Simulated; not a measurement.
**Pd, hcp: geometry optimisation**

Theory: DFT, BLYP, plane waves (420 eV) with PAW, scalar-relativistic. (PAW data from PBE, frozen cores regenerated.)

k-point mesh 13×13×7, Fermi-Dirac smearing 0.1 eV, no spin polarisation. Cell and atoms relax.

Starting structure:

```yaml
crystal:
  lattice:
    - [2.75050, 0.00000, 0.00000]
    - [-1.37525, 2.38200, 0.00000]
    - [0.00000, 0.00000, 4.49157]
  atoms:
    - { symbol: Pd, position: [0.33333, 0.66667, 0.25000] }
    - { symbol: Pd, position: [0.66667, 0.33333, 0.75000] }
```

**Question.** The pressure at the start is 20.1 GPa. By how much does the volume change?

**Answer.** From 14.71 to 16.46 Å³ per atom, 11.8 %. The final cell has a = 2.833 Å, c = 4.735 Å (c/a = 1.671).

**Question.** How much energy does the relaxation gain?

**Answer.** 98.6 meV per atom.

Path of the relaxation (the plane waves are chosen anew near the end, which can shift the energy a little):

| step | E − E(final) (meV/atom) | V (Å³/atom) | P (GPa) | max force (eV/Å) |
| --- | --- | --- | --- | --- |
| 0 | 98.62 | 14.714 | 20.10 | 0.000 |
| 1 | 2.59 | 16.678 | -1.77 | 0.000 |
| 2 | 1.05 | 16.501 | -0.42 | 0.000 |
| 3 | 0.74 | 16.431 | 0.14 | 0.000 |
| 4 | 0.68 | 16.445 | 0.03 | 0.000 |
| 5 | 0.67 | 16.449 | 0.00 | 0.000 |
| 6 | 0.00 | 16.449 | 0.06 | 0.000 |
| 7 | 0.00 | 16.456 | 0.00 | 0.000 |
| 8 | 0.00 | 16.456 | 0.00 | 0.000 |

The BLYP relaxation behind this (2 atoms in its input) took 13 s (wall time) on 2 threads of Arm Neoverse V1. The host was shared with other jobs. The program was a development build.
